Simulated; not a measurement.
All numbers below come from DFT PBE, scalar-relativistic, plane waves, PAW. Settings: cutoff 420 eV, Γ-centred meshes spaced at most about 0.3 Å⁻¹, and about 0.25 Å⁻¹ or finer for metals (2π included), Gaussian smearing. No spin polarisation.

These are static total energies at zero pressure.

Two forms of SiF7 were relaxed alike.

1.

```
CELL_PARAMETERS angstrom
1.81197 -4.98846 0.00000
1.81197 4.98846 0.00000
0.00000 0.00000 8.69859
ATOMIC_POSITIONS crystal
Si 0.00000 0.00000 0.00000
F 0.11720 0.88280 0.86469
F 0.88280 0.11720 0.86469
F 0.88280 0.11720 0.13531
F 0.11720 0.88280 0.13531
F 0.50000 0.50000 0.41936
F 0.50000 0.50000 0.58064
F 0.50000 0.50000 0.00000
```

2.

```
CELL_PARAMETERS angstrom
7.82928 0.00000 0.00000
0.00000 7.82928 0.00000
0.00000 0.00000 7.82928
ATOMIC_POSITIONS crystal
Si 0.50000 0.50000 0.50000
Si 0.00000 0.00000 0.00000
F 0.38370 0.38370 0.61630
F 0.38370 0.61630 0.38370
F 0.61630 0.61630 0.61630
F 0.61630 0.38370 0.38370
F 0.50000 0.09033 0.00000
F 0.50000 0.90968 0.00000
F 0.00000 0.50000 0.90968
F 0.00000 0.50000 0.09033
F 0.90968 0.00000 0.50000
F 0.09033 0.00000 0.50000
F 0.88375 0.88375 0.11625
F 0.11625 0.88375 0.88375
F 0.88375 0.11625 0.88375
F 0.11625 0.11625 0.11625
```

Task: Which is lower in energy, and by how much?

Result: Cell 2 is lower, by 147 meV/atom. Cell 1 has space group Cmmm (No. 65), 19.7 Å³/atom and no gap on its mesh; cell 2 has space group P23 (No. 195), 30.0 Å³/atom and a gap of 3.57 eV. Counting F atoms around Si (those within 1.25 times the shortest such distance or 1.15 times the sum of covalent radii, 1.27 where that leaves under three; a plus sign parts nearer from farther groups), cell 1 has Si 4+2 and cell 2 has Si 4. Cell 1 and cell 2 both hold F–F pairs. In cell 1, Si is surrounded by 4 F at 1.66 Å and 2 F at 1.81 Å; F on a site of symmetry m has 1 Si at 1.66 Å; around F on a site of symmetry mm2 lies 1 F at 1.40 Å; 1 more site not described. In cell 2, Si on its first site is surrounded by 4 F at 1.58 Å; Si on its second site has 4 F at 1.58 Å; F on a site of symmetry 3 is surrounded by 1 Si at 1.58 Å; 2 more sites not described. Both come from invented guesses.

No dispersion correction is applied, so the spacing and binding between layers, chains or molecules are poorly described (Cmmm, P23), and this can change margins and order among such cells. Kohn–Sham gaps at this level usually fall short of measured ones. In Cmmm an odd number of electrons in the primitive cell allows no gap without spin; a larger cell or a magnetic state could open one. A magnetic state wasn't ruled out in cells without spin, among them Cmmm. Cells relaxed within their symmetry can be saddle points.
